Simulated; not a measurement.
**SrZrO2: start and end of a relaxation**

A trial structure of SrZrO2 was built thus: random cell by space group and Wyckoff sites (P-6m2, No. 187). The dimensions are guesses.

start.cif

```cif
data_structure
_symmetry_space_group_name_H-M 'P-6m2'
_symmetry_Int_Tables_number 187
_cell_length_a 4.0538
_cell_length_b 4.0538
_cell_length_c 4.7075
_cell_angle_alpha 90.000
_cell_angle_beta 90.000
_cell_angle_gamma 120.000
_cell_volume 67.00
loop_
_atom_site_label
_atom_site_type_symbol
_atom_site_symmetry_multiplicity
_atom_site_Wyckoff_symbol
_atom_site_fract_x
_atom_site_fract_y
_atom_site_fract_z
_atom_site_occupancy
Sr1 Sr 1 f 0.66667 0.33333 0.50000 1
Zr1 Zr 1 a 0.00000 0.00000 0.00000 1
O1 O 2 h 0.33333 0.66667 0.36014 1
```

These are results of DFT PBE, scalar-relativistic, plane waves, PAW, not measurements. Cutoff 420 eV, Gaussian smearing, Γ-centred meshes. Cell and atoms relax first on a coarse mesh, the cell is then made exact in the group found at 0.06 to 0.08 Å, and last on a converged mesh; the steps can't lower the symmetry of their start. No spin polarisation.

end.cif

```cif
data_structure
_symmetry_space_group_name_H-M 'P-6m2'
_symmetry_Int_Tables_number 187
_cell_length_a 3.2986
_cell_length_b 3.2986
_cell_length_c 5.9539
_cell_angle_alpha 90.000
_cell_angle_beta 90.000
_cell_angle_gamma 120.000
_cell_volume 56.10
loop_
_atom_site_label
_atom_site_type_symbol
_atom_site_symmetry_multiplicity
_atom_site_Wyckoff_symbol
_atom_site_fract_x
_atom_site_fract_y
_atom_site_fract_z
_atom_site_occupancy
Sr1 Sr 1 f 0.66667 0.33333 0.50000 1
Zr1 Zr 1 a 0.00000 0.00000 0.00000 1
O1 O 2 h 0.33333 0.66667 0.22669 1
```

The symmetry stays P-6m2 (No. 187). The volume per atom shrinks by 16.3 %, from 16.7 to 14.0 Å³. The shortest distance goes from 1.32 Å (O–O) to 2.33 Å (Zr–O). The ratio c/a of the conventional cell changes by a factor of 1.55. The end is written in a standard setting, so origin, axes and order of atoms can differ from the start's.

```yaml
Volume_per_atom: 14.03 Å³
Density: 6.24 g/cm³
Formation_energy: −2.50 eV/atom
Gap_on_the_12×12×6_mesh_of_the_4-atom_cell: 0 eV (a metal)
```

Energies over the elements count from the elements' standard structures at the same level (O₂ as a molecule), with no fitted energy shifts.

The last run used Gaussian smearing of 0.10 eV. A structure relaxed within its symmetry needn't be a true minimum. Another cell of the same search, in P4/mmm, lies 152 meV/atom lower, so this cell isn't the stable form at this level.

Wall times with 4 atoms in the input, where recorded: PBE single point, 17 s; PBE cell relaxation (3 runs), 45 to 88 s each. They ran on one thread of Intel Xeon at 2.5 GHz (Skylake/Cascade Lake). Launch command: `dft run input.yaml --threads 1 --pin off --max-ram 2560MiB --backend cpu --events-out ev --progress --plain --runs-dir out`. The times give a sense of scale, and aren't a controlled comparison. The hosts were shared, and the program was a development build.
